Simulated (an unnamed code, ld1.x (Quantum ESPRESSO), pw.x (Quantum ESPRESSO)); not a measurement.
From atom to crystal: TM potential for Mg (Z = 12)

ld1.x (Quantum ESPRESSO) 7.5 input, shortened:

```
&input
   title='Mg', zed=12., rel=1, dft='PBE', iswitch=3,
   config='[Ne] 3s2 3p0 3d-2'
 /
 &inputp
   pseudotype=2, tm=.true., lloc=-2, rcloc=1.90,
   nlcc=.true., rcore=1.75
 /
3
3S  1  0   2.00   0.00  1.90  1.90  0.0
3P  2  1   0.00   0.00  2.95  2.95  0.0
3D  3  2  -2.00   0.55  3.20  3.20  0.0
 &test
   configts(1)='3s2 3p0'
 /
```

Atomic tests: cutoffs needed: 6 Ry and 18 Ry (the cutoffs (Ry, on a coarse ladder) from which the occupation-weighted sum of valence levels, in a spherical-Bessel basis at the reference potential, stays within 10 and 1 mRy of its value at 400 Ry); ghost test: no extra level below or beside the all-electron valence levels (s, p, d, f tested) (spherical-Bessel basis up to 400 Ry, 20 bohr box); largest excitation error: +44 meV (all-electron minus pseudo) for 3s0 3p1, out of 5 test configurations.

Crystal test: sc Mg in pw.x 7.5, no spin, 11³ k-points, Fermi–Dirac smearing 0.01 Ry, cutoffs 50/200 Ry. The reference is all-electron LAPW (unnamed code) with the same functional, mesh and smearing; V0 and B0 come from Birch–Murnaghan fits to the pressures at five volumes. Errors are pseudo minus all-electron; Δ is the rms difference of the E(V) curves that follow from these fits, minima aligned, over ±6 % about the mean V0. Mesh and smearing are coarse, so the numbers serve the comparison and aren't converged zero-temperature values; the lattice is a test structure that the element need not adopt.

```csv
V (Å³/atom),P all-electron (GPa),P pseudo (GPa)
26.402,1.08,0.90
27.097,0.42,0.26
27.792,-0.17,-0.31
28.487,-0.69,-0.81
29.182,-1.14,-1.25
```

All-electron: a0 = 3.021 Å (V0 = 27.58 Å³/atom), B0 = 22.7 GPa.

Pseudopotential: mean pressure error (GPa): -0.14; a0 (Å): 3.015; a0 error (%): -0.22; B0 error (%): -0.6; Δ (meV/atom): 0.9. The largest radius (3.20 bohr) exceeds half the bond length (2.86 bohr), so the spheres overlap, which is one possible source of error among others.

Task: At the middle volume, how do free energy and pressure move when the wave cutoff is lowered (ecutrho kept at four times it)?

Result:

```
cutoff (Ry)  shift of F (meV/atom)  shift of P (GPa)
         22                   +4.1             -0.07
         30                   +1.5             -0.00
         40                   +0.6             -0.01
```

The run at the middle volume (56 k-points, 7 iterations) took about 3.1 s on one core of a shared host (Neoverse-V2, 192 threads, 1485 GiB, load 43).
